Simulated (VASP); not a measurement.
# MgSe (F-43m) in VASP: further runs

Runs on MgSe. Level: r2SCAN. Tasks: single point, relaxation of cell and atoms.

Everything below comes from runs of VASP 6.6.1. Logs are shortened: lines on timing, memory, paths and dates and some standing lists are left out, and cuts for length are marked.

## (1) The crystal as given

It takes space group F-43m (No. 216, cubic). The conventional cell has a = 5.947 Å, b = 5.947 Å, c = 5.947 Å, α = 90.00°, β = 90.00°, γ = 90.00°. Mg (site symmetry -43m) has 4 Se at 2.58 Å as nearest neighbours. Around Se (site symmetry -43m) lie 4 Mg at 2.58 Å.

The cell comes from a database or a generator and needn't be the stable form of this composition.

## (2) Single point, r2SCAN

Input file POSCAR:

```
MgSe
1.0
    0.0000000000      2.9734717766      2.9734717766
    2.9734717766      0.0000000000      2.9734717766
    2.9734717766      2.9734717766      0.0000000000
Mg Se
1 1
Direct
    0.0000000000      0.0000000000      0.0000000000
    0.2500000000      0.2500000000      0.2500000000
```

Input file INCAR.step1:

```
PREC = Accurate
ENCUT = 520
ISMEAR = 0
SIGMA = 0.02
LREAL = False
LASPH = True
NELM = 100
NBANDS = 11
GGA = PE
ALGO = Normal
EDIFF = 1E-4
LWAVE = True
LCHARG = False
```

Input file INCAR.step2:

```
PREC = Accurate
ENCUT = 520
EDIFF = 1E-7
ISMEAR = 0
SIGMA = 0.02
LREAL = False
LASPH = True
NELM = 100
ALGO = Normal
ISIF = 2
LWAVE = False
LCHARG = False
METAGGA = R2SCAN
LMIXTAU = True
NBANDS = 11
ISTART = 1
```

Input file KPOINTS:

```
regular mesh
0
Gamma
  8 8 8
```

Potentials or basis: VASP PAW PBE potentials, release 64 (Mg, Se).

Launch:

```bash
> cat potpaw_PBE.64/Mg/POTCAR potpaw_PBE.64/Se/POTCAR > POTCAR
> cp INCAR.step1 INCAR
> mpirun -np 1 vasp_std > vasp.out
> cp INCAR.step2 INCAR
> mpirun -np 1 vasp_std > vasp.out
```

OUTCAR:

```text
PREC = Accurate
   ENCUT = 520
   EDIFF = 1E-7
   ISMEAR = 0
   LREAL = False
   LASPH = True
   NELM = 100
   ISIF = 2
   METAGGA = R2SCAN
   ISTART = 1

 ion  position               nearest neighbor table
   1  0.000  0.000  0.000-   2 2.58   2 2.58   2 2.58   2 2.58
   2  0.250  0.250  0.250-   1 2.58   1 2.58   1 2.58   1 2.58

  LATTYP: Found a face centered cubic cell.
 ALAT       =     5.9469435532

  Lattice vectors:

 A1 = (   0.0000000000,   2.9734717766,   2.9734717766)
 A2 = (   2.9734717766,   0.0000000000,   2.9734717766)
 A3 = (   2.9734717766,   2.9734717766,   0.0000000000)

Analysis of symmetry for initial positions (statically):
=====================================================================
 Subroutine PRICEL returns:
 Original cell was already a primitive cell.

 Routine SETGRP: Setting up the symmetry group for a
 face centered cubic supercell.

 Subroutine GETGRP returns: Found 24 space group operations
 (whereof 24 operations were pure point group operations)
 out of a pool of 48 trial point group operations.

The static configuration has the point symmetry T_d .

Analysis of symmetry for dynamics (positions and initial velocities):
=====================================================================
 Subroutine PRICEL returns:
 Original cell was already a primitive cell.

 Routine SETGRP: Setting up the symmetry group for a
 face centered cubic supercell.

 Subroutine GETGRP returns: Found 24 space group operations
 (whereof 24 operations were pure point group operations)
 out of a pool of 48 trial point group operations.

The dynamic configuration has the point symmetry T_d .

 Subroutine INISYM returns: Found 24 space group operations
 (whereof 24 operations are pure point group operations),
 and found     1 'primitive' translations

----------------------------------------------------------------------------------------

                                     Primitive cell

  volume of cell :      52.5801

  direct lattice vectors                    reciprocal lattice vectors
     0.000000000  2.973471777  2.973471777    -0.168153605  0.168153605  0.168153605
     2.973471777  0.000000000  2.973471777     0.168153605 -0.168153605  0.168153605
     2.973471777  2.973471777  0.000000000     0.168153605  0.168153605 -0.168153605

  length of vectors
     4.205124114  4.205124114  4.205124114     0.291250588  0.291250588  0.291250588

  position of ions in fractional coordinates (direct lattice)
     0.000000000  0.000000000  0.000000000
     0.250000000  0.250000000  0.250000000

  ion indices of the primitive-cell ions
   primitive index   ion index
                 1           1
                 2           2

----------------------------------------------------------------------------------------

 KPOINTS: regular mesh

Automatic generation of k-mesh.
 Grid dimensions read from file:
 generate k-points for:    8    8    8

 Generating k-lattice:

  Cartesian coordinates                     Fractional coordinates (reciprocal lattice)
    -0.021019201  0.021019201  0.021019201     0.125000000  0.000000000  0.000000000
     0.021019201 -0.021019201  0.021019201     0.000000000  0.125000000  0.000000000
     0.021019201  0.021019201 -0.021019201     0.000000000  0.000000000  0.125000000

  Length of vectors
     0.036406324  0.036406324  0.036406324

  Shift w.r.t. Gamma in fractional coordinates (k-lattice)
     0.000000000  0.000000000  0.000000000

 Subroutine IBZKPT returns following result:
 ===========================================

 Found     29 irreducible k-points:

 Following reciprocal coordinates:
            Coordinates               Weight
  0.000000  0.000000  0.000000      1.000000
  0.125000  0.000000  0.000000      8.000000
  0.250000  0.000000  0.000000      8.000000
  0.375000  0.000000  0.000000      8.000000
  0.500000  0.000000  0.000000      4.000000
  0.125000  0.125000  0.000000      6.000000
[... 16 lines left out ...]
  0.500000  0.250000  0.125000     48.000000
 -0.375000  0.250000  0.125000     24.000000
 [... further k-points ...]
   k-points           NKPTS =     29   k-points in BZ     NKDIM =     29   number of bands    NBANDS=     11
   number of dos      NEDOS =    301   number of ions     NIONS =      2
   total plane-waves  NPLWV =  32768
   dimension x,y,z NGX =    32 NGY =   32 NGZ =   32
   dimension x,y,z NGXF=    64 NGYF=   64 NGZF=   64
   ions per type =               1   1
   NGX,Y,Z   is equivalent  to a cutoff of  12.65, 12.65, 12.65 a.u.
   NGXF,Y,Z  is equivalent  to a cutoff of  25.30, 25.30, 25.30 a.u.
 SYSTEM =  unknown system
   PREC   = accura    normal or accurate (medium, high low for compatibility)
   ISTART =      1    job   : 0-new  1-cont  2-samecut
   ICHARG =      0    charge: 1-file 2-atom 10-const
   ISPIN  =      1    spin polarized calculation?
   LNONCOLLINEAR =      F non collinear calculations
   LSORBIT =      F    spin-orbit coupling
   LASPH  =      T    aspherical Exc in radial PAW
   ENCUT  =  520.0 eV  38.22 Ry    6.18 a.u.   7.82  7.82  7.82*2*pi/ulx,y,z
   NELM   =    100;   NELMIN=  2; NELMDL=  0     # of ELM steps
   EDIFF  = 0.1E-06   stopping-criterion for ELM
   LREAL  =      F    real-space projection
   EDIFFG = 0.1E-05   stopping-criterion for IOM
   NSW    =      0    number of steps for IOM
   IBRION =     -1    ionic relax: 0-MD 1-quasi-New 2-CG
   NFREE  =      0    steps in history (QN), initial steepest desc. (CG)
   ISIF   =      2    stress and relaxation
   ISYM   =      2    0-nonsym 1-usesym 2-fastsym
   POTIM  = 0.5000    time-step for ionic-motion
   TEBEG  =    0.0;   TEEND  =   0.0 temperature during run
   PSTRESS=    0.0 pullay stress
   NELECT =       8.0000    total number of electrons
   NUPDOWN=      -1.0000    fix difference up-down
   EMIN   =  10.00;   EMAX   =-10.00  energy-range for DOS
   EFERMI =   0.00;   METHOD = LEGACY
   ISMEAR =     0;   SIGMA  =   0.02  broadening in eV -4-tet -1-fermi 0-gaus
   EFERMI_NEDOS =   21; number of points for ismear=-14 and -15
   IALGO  =     38    algorithm
   IMIX   =      4    mixing-type and parameters
     AMIX     =   0.40;   BMIX     =  1.00
     AMIX_MAG =   1.60;   BMIX_MAG =  1.00
  volume/ion in A,a.u.               =      26.29       177.41
  Fermi-wavevector in a.u.,A,eV,Ry     =   0.873972  1.651568 10.392505  0.763828
  Thomas-Fermi vector in A             =   1.993438
   LORBIT       =      0    0 simple, 1 ext, 2 COOP (PROOUT), +10 PAW based schemes
   METAGGA = R2SCAN    functional components
   LHFCALC =     F    Hartree Fock is set to
   AEXX    =    0.0000 exact exchange contribution
   IVDW    =     0    specifies the selected vdW correction
   LEPSILON=     F    determine dielectric tensor
   LRPA    =     F    only Hartree local field effects (RPA)
 non-spin polarized calculation
 Gauss-broadening in eV      SIGMA  =   0.02
  energy-cutoff  :      520.00
  volume of cell :       52.58
 maximum number of plane-waves:      1428
   NGX = 15   NGY = 15   NGZ = 15

 number of electron       7.9999999 magnetization

 Free energy of the ion-electron system (eV)
  ---------------------------------------------------
  ext. energy  EPLUGINS =         0.00000000
  ---------------------------------------------------
  free energy    TOTEN  =       -21.39827280 eV

  energy without entropy =      -21.39827280  energy(sigma->0) =      -21.39827280

 E-fermi :   0.4922     XC(G=0):  -8.5368

 val. band max:        0.3579872885   @ k =   0.0000   0.0000   0.0000
 cond. band min:       3.6765241152   @ k =   0.0000   0.0000   0.0000
 fundamental gap:      3.3185368267
 Fermi energy:         0.4921575067

 k-point     1 :       0.0000    0.0000    0.0000
  band No.  band energies     occupation
      1     -11.6436      2.00000
      2       0.3580      2.00000
      3       0.3580      2.00000
      4       0.3580      2.00000
      5       3.6765      0.00000
      6       8.1244      0.00000
      7       8.1244      0.00000
      8       8.1244      0.00000
      9      11.2924      0.00000
     10      11.2924      0.00000
     11      12.9807      0.00000

 k-point     2 :       0.1250    0.0000    0.0000
  band No.  band energies     occupation
      1     -11.5680      2.00000
      2      -0.3711      2.00000
      3       0.2978      2.00000
      4       0.2978      2.00000
      5       4.3801      0.00000
      6       7.9639      0.00000
      7       8.3054      0.00000
      8       8.3054      0.00000
      9      10.7493      0.00000
     10      10.7493      0.00000
     11      12.8388      0.00000

 k-point     3 :       0.2500    0.0000    0.0000
  band No.  band energies     occupation
      1     -11.3741      2.00000
      2      -1.5782      2.00000
      3       0.1623      2.00000
      4       0.1623      2.00000
      5       5.1977      0.00000
      6       8.1799      0.00000
      7       8.3704      0.00000
      8       8.3704      0.00000
      9      10.7585      0.00000
     10      10.7585      0.00000
     11      11.9942      0.00000

 k-point     4 :       0.3750    0.0000    0.0000
  band No.  band energies     occupation
      1     -11.1608      2.00000
      2      -2.5041      2.00000
      3       0.0385      2.00000
      4       0.0385      2.00000
      5       5.3061      0.00000
      6       8.0431      0.00000
      7       8.0431      0.00000
      8       8.9203      0.00000
      9      12.0600      0.00000
     10      12.0783      0.00000
     11      12.0783      0.00000

 k-point     5 :       0.5000    0.0000    0.0000
  band No.  band energies     occupation
      1     -11.0656      2.00000
      2      -2.8490      2.00000
      3      -0.0098      2.00000
      4      -0.0098      2.00000
      5       5.2616      0.00000
      6       7.8805      0.00000
      7       7.8805      0.00000
      8       9.1570      0.00000
      9      12.8484      0.00000
     10      13.8551      0.00000
     11      13.8551      0.00000
[... 211 lines left out ...]
 k-point    21 :       0.5000    0.5000    0.0000
  band No.  band energies     occupation
      1     -10.8761      2.00000
      2      -2.5650      2.00000
      3      -0.7601      2.00000
      4      -0.7601      2.00000
      5       4.2427      0.00000
      6       5.8635      0.00000
      7      11.9968      0.00000
      8      12.5719      0.00000
      9      12.5719      0.00000
     10      14.6846      0.00000
     11      14.6846      0.00000

 k-point    22 :       0.3750    0.2500    0.1250
  band No.  band energies     occupation
      1     -11.2245      2.00000
      2      -1.7933      2.00000
      3      -0.5497      2.00000
      4      -0.0592      2.00000
      5       6.0624      0.00000
      6       7.1001      0.00000
      7       7.9227      0.00000
      8       9.4633      0.00000
      9      10.1172      0.00000
     10      12.7608      0.00000
     11      14.4124      0.00000

 k-point    23 :       0.5000    0.2500    0.1250
  band No.  band energies     occupation
      1     -11.0480      2.00000
      2      -2.2968      2.00000
      3      -0.9119      2.00000
      4      -0.2479      2.00000
      5       6.3135      0.00000
      6       7.0290      0.00000
      7       8.2641      0.00000
      8       9.3931      0.00000
      9      11.2387      0.00000
     10      13.4683      0.00000
     11      14.3589      0.00000

 k-point    24 :      -0.3750    0.2500    0.1250
  band No.  band energies     occupation
      1     -10.9705      2.00000
      2      -2.5105      2.00000
      3      -1.0192      2.00000
      4      -0.3481      2.00000
      5       6.3730      0.00000
      6       6.7756      0.00000
      7       9.1278      0.00000
      8       9.3629      0.00000
      9      11.4337      0.00000
     10      13.0870      0.00000
     11      14.6211      0.00000

 [... further k-points ...]
[... 5 lines left out ...]
  --------------------------------------------------------------------------------------
  -------------------------------------------------------------------------------------
  Total       -0.0646361     -0.0646361     -0.0646361      0.0000000      0.0000000      0.0000000
  in kB       -1.9695378     -1.9695378     -1.9695378      0.0000000      0.0000000      0.0000000
  external PRESSURE =      -1.9695378 kB  Pullay stress =       0.0000000 kB

 VOLUME and BASIS-vectors are now :
 -----------------------------------------------------------------------------
  energy-cutoff  :      520.00
  volume of cell :       52.58
      direct lattice vectors                 reciprocal lattice vectors
     0.000000000  2.973471777  2.973471777    -0.168153605  0.168153605  0.168153605
     2.973471777  0.000000000  2.973471777     0.168153605 -0.168153605  0.168153605
     2.973471777  2.973471777  0.000000000     0.168153605  0.168153605 -0.168153605

 POSITION                                       TOTAL-FORCE (eV/Angst)
 -----------------------------------------------------------------------------------
      0.00000      0.00000      0.00000         0.000000     -0.000000     -0.000000
      1.48674      1.48674      1.48674        -0.000000      0.000000      0.000000
 -----------------------------------------------------------------------------------
    total drift:                                0.000003      0.000003      0.000003

  FREE ENERGIE OF THE ION-ELECTRON SYSTEM (eV)
  ---------------------------------------------------
  free  energy   TOTEN  =       -21.3982727984 eV

  energy  without entropy=      -21.3982727984  energy(sigma->0) =      -21.39827280
```

It took 54 s on 1 thread of Intel Xeon Platinum 8488C (Sapphire Rapids), shared host; peak memory 0.18 GiB.

Results:

```yaml
Free_energy: -21.3983 eV
Pressure: -0.2 GPa
Band_gap_on_the_k_mesh: 3.32 eV, direct
```

Levels at points of the mesh, in eV from the valence-band top:
```
           k point  band 1  band 2  band 3  band 4  band 5  band 6  band 7  band 8
(0.00, 0.00, 0.00)  -12.00    0.00    0.00    0.00    3.32    7.77    7.77    7.77
(0.50, 0.00, 0.00)  -11.42   -3.21   -0.37   -0.37    4.90    7.52    7.52    8.80
(0.50, 0.50, 0.00)  -11.23   -2.92   -1.12   -1.12    3.88    5.51   11.64   12.21
```

Caveat: the PAW data sets were made with another functional, which shifts forces and pressure a little. r2SCAN opens gaps a little over a GGA but as a rule still falls short of measured ones.

## (3) Relaxation of cell and atoms, r2SCAN

This run uses another cell than the first one, of 25.80 Å³/atom, 0.981 times its volume.

Input file POSCAR:

```
MgSe
1.0
    0.0000000000      2.9550000000      2.9550000000
    2.9550000000      0.0000000000      2.9550000000
    2.9550000000      2.9550000000      0.0000000000
Mg Se
1 1
Direct
    0.0000000000      0.0000000000      0.0000000000
    0.2500000000      0.2500000000      0.2500000000
```

Input file INCAR.step1:

```
SYSTEM = MgSe
PREC = Accurate
ENCUT = 600
ISMEAR = 0
SIGMA = 0.02
LREAL = .FALSE.
LASPH = .TRUE.
NELM = 100
GGA = PE
ALGO = Normal
EDIFF = 1E-4
LWAVE = .TRUE.
LCHARG = .FALSE.
```

Input file INCAR.step2:

```
SYSTEM = MgSe
PREC = Accurate
ENCUT = 600
EDIFF = 1E-6
ISMEAR = 0
SIGMA = 0.02
LREAL = .FALSE.
LASPH = .TRUE.
NELM = 100
ALGO = Normal
ISIF = 3
LWAVE = .FALSE.
LCHARG = .FALSE.
METAGGA = R2SCAN
LMIXTAU = .TRUE.
IBRION = 2
NSW = 100
EDIFFG = -0.002
ISTART = 1
```

Input file KPOINTS:

```
Automatic mesh
0
G
  8 8 8
  0 0 0
```

Potentials or basis: VASP PAW PBE potentials, release 64 (Mg, Se).

Launch:

```bash
> cat potpaw_PBE.64/Mg/POTCAR potpaw_PBE.64/Se/POTCAR > POTCAR
> cp INCAR.step1 INCAR
> mpirun -np 1 vasp_std > vasp.out
> cp INCAR.step2 INCAR
> mpirun -np 1 vasp_std > vasp.out
```

Run time: 2.7 min. Hardware: 1 thread of Intel Xeon Platinum 8488C (Sapphire Rapids), shared host; peak memory 0.23 GiB.

The run converged. Its results:

* Free energy: -21.3991 eV
* Relaxed volume: 26.18 Å³/atom
* Relaxed cell: a = 4.199 Å, b = 4.199 Å, c = 4.199 Å, α = 60.00°, β = 60.00°, γ = 60.00°
* Space group after relaxing (to 0.05 Å): F-43m (No. 216)
* Energy gained by relaxing: 0.9 meV/atom
* Ionic steps: 6
* Pressure after relaxing: 0.0 GPa
* Band gap on the k mesh: 3.34 eV, direct

Step by step:
| step | energy change (eV) | largest force (eV/Å) | pressure (GPa) | volume (Å³) |
| --- | --- | --- | --- | --- |
| 1 | 0.0000 | 0.0000 | 0.76 | 51.61 |
| 2 | -0.0017 | 0.0000 | -0.16 | 52.52 |
| 3 | -0.0017 | 0.0000 | 0.04 | 52.36 |
| 4 | -0.0017 | 0.0000 | -0.02 | 52.39 |
| 5 | -0.0017 | 0.0000 | -0.01 | 52.37 |
| 6 | -0.0017 | 0.0000 | 0.00 | 52.36 |

Final structure:
```
Mg Se
1.0
     0.00000    2.96930    2.96930
     2.96930    0.00000    2.96930
     2.96930    2.96930    0.00000
Mg Se
1 1
Direct
  0.00000 0.00000 0.00000
  0.25000 0.25000 0.25000
```

Levels at points of the mesh, in eV from the valence-band top:
```csv
k point,band 1,band 2,band 3,band 4,band 5,band 6,band 7,band 8
"(0.00, 0.00, 0.00)",-12.02,0.00,0.00,0.00,3.34,7.78,7.78,7.78
"(0.50, 0.00, 0.00)",-11.43,-3.22,-0.37,-0.37,4.92,7.53,7.53,8.82
"(0.50, 0.50, 0.00)",-11.24,-2.94,-1.12,-1.12,3.88,5.51,11.68,12.25
```

Caveat: the PAW data sets were made with another functional, which shifts forces and pressure a little. r2SCAN opens gaps a little over a GGA but as a rule still falls short of measured ones.

## (4) Single point, r2SCAN

Input file POSCAR:

```
MgSe
1.0
    0.0000000000      2.9734717766      2.9734717766
    2.9734717766      0.0000000000      2.9734717766
    2.9734717766      2.9734717766      0.0000000000
Mg Se
1 1
Direct
    0.0000000000      0.0000000000      0.0000000000
    0.2500000000      0.2500000000      0.2500000000
```

Input file INCAR.step1:

```
PREC = Accurate
ENCUT = 520
ISMEAR = 0
SIGMA = 0.02
LREAL = F
LASPH = T
NELM = 100
NBANDS = 11
GGA = PE
ALGO = Normal
EDIFF = 1E-4
LWAVE = T
LCHARG = F
```

Input file INCAR.step2:

```
PREC = Accurate
ENCUT = 520
EDIFF = 1E-6
ISMEAR = 0
SIGMA = 0.02
LREAL = F
LASPH = T
NELM = 100
ALGO = Normal
ISIF = 2
LWAVE = F
LCHARG = F
METAGGA = R2SCAN
LMIXTAU = T
NBANDS = 11
ISTART = 1
```

Input file KPOINTS:

```
Automatic mesh
0
Gamma
  8 8 8
```

Launch:

```bash
> cat potpaw_PBE.64/Mg/POTCAR potpaw_PBE.64/Se/POTCAR > POTCAR
> cp INCAR.step1 INCAR
> mpirun -np 1 vasp_std > vasp.out
> cp INCAR.step2 INCAR
> mpirun -np 1 vasp_std > vasp.out
```

Run time: 52 s. Hardware: 1 thread of Intel Xeon Platinum 8488C (Sapphire Rapids), shared host; peak memory 0.19 GiB.

Results (log left out):

| Item | Value |
| --- | --- |
| Free energy | -21.3983 eV |
| Pressure | -0.2 GPa |
| Band gap on the k mesh | 3.32 eV, direct |

Levels at points of the mesh, in eV from the valence-band top:
| k point | band 1 | band 2 | band 3 | band 4 | band 5 | band 6 | band 7 | band 8 |
| --- | --- | --- | --- | --- | --- | --- | --- | --- |
| (0.00, 0.00, 0.00) | -12.00 | 0.00 | 0.00 | 0.00 | 3.32 | 7.77 | 7.77 | 7.77 |
| (0.50, 0.00, 0.00) | -11.42 | -3.21 | -0.37 | -0.37 | 4.90 | 7.52 | 7.52 | 8.80 |
| (0.50, 0.50, 0.00) | -11.23 | -2.92 | -1.12 | -1.12 | 3.88 | 5.51 | 11.64 | 12.21 |

Caveat: the PAW data sets were made with another functional, which shifts forces and pressure a little. r2SCAN opens gaps a little over a GGA but as a rule still falls short of measured ones.
